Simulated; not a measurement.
An input:

```yaml
crystal:
  lattice:
    - [-1.5238561212, 1.5238561212, 1.5238561212]
    - [1.5238561212, -1.5238561212, 1.5238561212]
    - [1.5238561212, 1.5238561212, -1.5238561212]
  atoms:
    - { symbol: Os, position: [0.0, 0.0, 0.0] }
hamiltonian:
  xc: lda
  pseudopotentials:
    kind: paw_fr
    paw:
      Os: "pseudopotentials/Os.paw"
basis:
  ecutwfc: 420
  fft_grid_basis: typed
kpoints:
  mp_grid: { grid: [14, 14, 14], shift: [0, 0, 0] }
magnetization:
  noncollinear: true
  spin_orbit: true
scf:
  occupations: { method: fermi_dirac, width: 0.1 }
```

Output

```
Warning: the record states the generating functional pbe (its physics header spells it `PBE`), which answers neither for hamiltonian.xc's functional nor for the lda family's — results may be inconsistent (PPs are generated against a specific XC)
Engine: dft, x86_64-unknown-linux-gnu
Pseudopotentials: kind: paw_fr
Pseudopotential: Os, paw_fr, valence charge 16, recommended cutoff 420 eV (normal) 
Functional definition: SPW92
  exchange = slater_x
  correlation = pw_c
non-collinear run that drives no moment, with spin-orbit: no starting moment large enough to seed its density (crystal.atoms[].spin), no starting occupations that ask for one, no magnetisation constraint and no magnetic field, so the semilocal B_xc is pinned to zero
Crystal: 1 atoms, lattice volume = 14.154 Å³
Basis set: ecut = 420 eV, 249 PW (Γ)
Bands: 24, of which v1, the nominal top of the filled ones, is band 16 counted from 1 (15 counted from 0)
Symmetry: 48 space group operations + 48 with time reversal
Magnetic group: BNS 229.141 (UNI 1643), of the structure as read, at distance tolerance 2.4e-5 Å
k-points: 104 of 2744
Projection manifold: j_resolved (fully-relativistic pseudo-atomic orbitals)
Non-local potential: Os, projectors of the file, l = 0: 3, l = 1: 4, l = 2: 4, l = 3: 2
PAW form: soft (Blöchl's): semilocal exchange-correlation on the pseudo side does not see the compensation charge
PAW frozen core: Os, regenerated for the run's functional, and the local potential with it (the file was generated under x = pbe(κ = 0.804, μ = 0.2195149727645171), c = pbe(β = 0.06672455060314922))
PAW one-centre angular grid: Os, 590 points (default); XC on 64 Gauss nodes
Initial density: superposition of atomic densities (chi_scale 0.1, normalization cell)
Initial wavefunctions: pseudopotential atomic-orbital guess
Functional: x = slater, c = lda
SCF iter   1: F=—  HF=-11145.858527 eV  |F-HF|=—  |Δ(HF+E_count)|=         —  Δρ=5.27e-2  dr2=2.96e-1  dr2_m=0.00e0 (ungated)  ethr=3.10e-3  |M|=0.00e0 ∫|m|=0.00e0 μB  |m|>n=0.0e0 m-floor=0.0e0 τ_xc=0.0e0  β_m=0.30  ⟨swp⟩=6.0  Hψ=6095  notcnv=0  defer=18
SCF iter   2: F=—  HF=-11145.767820 eV  |F-HF|=—  |Δ(HF+E_count)|=   9.07e-2  Δρ=2.85e-2  dr2=6.59e-2  dr2_m=0.00e0 (ungated)  ethr=1.85e-3  |M|=0.00e0 ∫|m|=0.00e0 μB  |m|>n=0.0e0 m-floor=0.0e0 τ_xc=0.0e0  β_m=0.43  ⟨swp⟩=2.1  Hψ=1989  notcnv=0  defer=136
SCF iter   3: F=—  HF=-11145.747979 eV  |F-HF|=—  |Δ(HF+E_count)|=   1.98e-2  Δρ=7.90e-3  dr2=2.67e-3  dr2_m=0.00e0 (ungated)  ethr=4.12e-4  |M|=0.00e0 ∫|m|=0.00e0 μB  |m|>n=0.0e0 m-floor=0.0e0 τ_xc=0.0e0  β_m=0.64  ⟨swp⟩=2.0  Hψ=1913  notcnv=0  defer=136
SCF iter   4: F=—  HF=-11145.747831 eV  |F-HF|=—  |Δ(HF+E_count)|=   1.48e-4  Δρ=3.93e-4  dr2=1.80e-5  dr2_m=0.00e0 (ungated)  ethr=1.67e-5  |M|=0.00e0 ∫|m|=0.00e0 μB  |m|>n=0.0e0 m-floor=0.0e0 τ_xc=0.0e0  β_m=0.76  ⟨swp⟩=2.0  Hψ=1773  notcnv=0  defer=136
SCF iter   5: F=—  HF=-11145.747825 eV  |F-HF|=—  |Δ(HF+E_count)|=   6.70e-6  Δρ=6.53e-5  dr2=1.83e-7  dr2_m=0.00e0 (ungated)  ethr=1.13e-7  |M|=0.00e0 ∫|m|=0.00e0 μB  |m|>n=0.0e0 m-floor=0.0e0 τ_xc=0.0e0  β_m=0.87  ⟨swp⟩=2.0  Hψ=1979  notcnv=0  defer=136
SCF iter   6: F=-11145.747825 eV  HF=-11145.747825 eV  |F-HF|=5.64e-11  |Δ(HF+E_count)|=   1.89e-8  Δρ=2.99e-6  dr2=3.25e-10  dr2_m=0.00e0 (ungated)  ethr=6.25e-10  |M|=0.00e0 ∫|m|=0.00e0 μB  |m|>n=0.0e0 m-floor=0.0e0 τ_xc=0.0e0  ⟨swp⟩=2.0  Hψ=2499  notcnv=0
SCF 1 converged in 6 iterations: F = -11145.747825 eV  dr2 = 3.25e-10
SCF converged after 6 iterations
Magnetization: |M| = 0.0000 μB,  M = (+0.0000, +0.0000, +0.0000) μB
Absolute magnetization: 0.0000 μB (∫|m|)
  site 0: m = (+0.0000, +0.0000, +0.0000) μB, |m| = 0.0000 μB  (R = 1.09 Å)
Free energy (F): -11145.747825 eV
Harris-Foulkes:  -11145.747825 eV  (|F-HF|=5.64e-11)
Internal energy: -11145.708890 eV  (E = F + TS)
E sigma→0 (E₀):  -11145.728357 eV
Entropy (-TS):   -0.038934 eV (-38.934 meV/atom)
Fermi energy:    25.613786 eV
--- Per-component energies (eV) ---
  E_band       = -76.949019
  E_kinetic    = 564.133424
  E_local      = -801.333355  (includes V_loc(G=0)·N_el)
  E_nonlocal   = -3.002004
  E_hartree    = 330.057423
  E_xc         = -265.307001
  E_vxc        = -284.311806  (∫ρ·V_xc dr)
  E_paw        = -8769.742197  (= ΣΔE_a)
  E_vpaw       = -212.549951  (= ΣTr[D̂ρ^β])
  E_aug_tail   = -0.000077  (compensation charges beyond the density's cutoff)
  E_ewald      = -2200.886900
  E_core_change = 0.371798  (= ΣΔE_core)
  E_smearing   = -0.038934  (= −TS)
  E_closure    = 0.000000  (closes the sum)
  Σ components = -11145.747825   (vs F -11145.747825, Δ=0.00e0)
```

Timing: the run behind this took 2.7 s of wall time on 2 threads of Intel Xeon Platinum 8488C (Sapphire Rapids). The host was shared, so the time is rough. The program was a development build.
